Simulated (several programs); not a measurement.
Many methods on one cell: TlBr (rocksalt)

TlBr in the rocksalt structure, relaxed with r2SCAN in the unnamed code, was computed with several methods. It is cubic, Fm-3m (No. 225); a = 6.681 Å in the conventional setting, 37.28 Å³ an atom. Tl has 6 Br at 3.34 Å; Br has 6 Tl at 3.34 Å. The calculation is spin-unpolarised, and the structure need not be a phase that has been made.

```yaml
crystal:
  lattice:
    - [0.00000, 3.34072, 3.34072]
    - [3.34072, 0.00000, 3.34072]
    - [3.34072, 3.34072, 0.00000]
  atoms:
    - { symbol: Tl, position: [0.00000, 0.00000, 0.00000] }
    - { symbol: Br, position: [0.50000, 0.50000, 0.50000] }
```

Gaps and times are for a single point on this cell; volume and bulk modulus come from each method's own relaxation or energy curve at fixed shape. Times are rough, from shared hosts (Arm Neoverse V1; Intel Xeon 6975P-C; NVIDIA H100 80GB HBM3). PM6 (MOPAC), PM7 (MOPAC), GFN1-xTB (tblite), GFN2-xTB (tblite) treat a cluster of cells at its zone centre, which samples few k points: where these miss a band edge, the gap comes out too large for that reason alone. Gaps from k meshes are read at a limited set of points (mesh, symmetry points, PBE's band edges), so each method's own least gap may be somewhat smaller. Force fields have no electrons; where one was fitted to this phase, its volume and modulus reflect the fit. xTB and the PM methods were fitted mostly to molecules, and can miss a solid's gap by electronvolts. Minimal bases can be far off for gaps. Times of the plane-wave ladder aren't listed, since it ran on unlike processors and cards. GLLB-SC's gap includes the derivative discontinuity. G0W0 is at finite bands, cutoff and mesh. d marks a direct gap, i an indirect one (no mark: not told apart), a dash a value that wasn't computed or didn't pass its checks.

| method | kind | gap (eV) | own volume (Å³/atom) | bulk modulus (GPa) | atoms computed | processor time |
| --- | --- | --- | --- | --- | --- | --- |
| PBEsol | semilocal | – | 35.28 | – | 2 | – |
| TlBr_msw.poly (LAMMPS) | force field | – | 29.75 | 18 | 2 | – |
| light PBE (260 eV and a coarse mesh) | light plane-wave | 2.19 d | – | – | 2 | 0.55 s |
| PBE | semilocal | 2.17 d | 38.81 | 16 | 2 | – |
| LDA | semilocal | 1.95 d | 33.12 | – | 2 | – |
| GFN1-xTB (tblite) | tight binding | 1.49 | – | – | cluster | – |
| r2SCAN | semilocal | 2.50 d | 37.28 | 19 | 2 | – |
| GFN2-xTB (tblite) | tight binding | 7.13 | – | – | cluster | – |
| PBE/single zeta (GPAW) | small basis | 2.03 d | – | – | 2 | – |
| PBE/SZV (CP2K) | small basis | 2.01 d | 39.92 | 21 | 2 | – |
| PBE+SOC | semilocal | 1.92 d | – | – | 2 | – |
| GLLB-SC (GPAW) | model potential | 3.95 | – | – | 2 | – |
| PM7 (MOPAC) | semi-empirical | 8.00 | – | – | cluster | – |
| PBE/DZVP (CP2K) | small basis | 2.17 d | 39.61 | 16 | 2 | – |
| PBE0 | hybrid | 3.52 d | – | – | 2 | – |
| HSE06 | hybrid | 2.86 d | 38.60 | – | 2 | – |
| Hartree-Fock | exact exchange | 7.81 d | – | – | 2 | – |
| r2SCANh | hybrid | 2.99 d | – | – | 2 | – |
| DDH-PBE0 | hybrid | 3.28 d | – | – | 2 | – |
| G0W0@r2SCAN (260 eV screening cutoff) | many-body | 3.74 | – | – | 2 | – |
| G0W0@HSE06 (180 eV screening cutoff) | many-body | 3.86 | – | – | 2 | – |
| G0W0@PBE0 (180 eV screening cutoff) | many-body | 4.07 | – | – | 2 | – |
| PM6 (MOPAC) | semi-empirical | 3.49 | – | – | cluster | – |
| G0W0@LDA (140 eV screening cutoff) | many-body | 3.29 | – | – | 2 | – |
| HSE06+SOC | hybrid | 2.62 d | – | – | 2 | – |
| G0W0@PBE (220 eV screening cutoff) | many-body | 3.49 | – | – | 2 | – |

Against HSE06 (2.86 eV) and with closed or daggered gaps left aside, the nearest gap at the points sampled is that of r2SCANh (+0.13 eV) and the farthest that of PM7 (MOPAC) (+5.14 eV). HSE06 is only a yardstick of convenience, and nearness to it can be luck.

Volumes against r2SCAN's: PBEsol -5.4 %, TlBr_msw.poly (LAMMPS) -20.2 %, PBE +4.1 %, LDA -11.2 %, PBE/SZV (CP2K) +7.1 %, PBE/DZVP (CP2K) +6.2 %, HSE06 +3.5 %.

Only the rows marked +SOC include spin-orbit coupling.
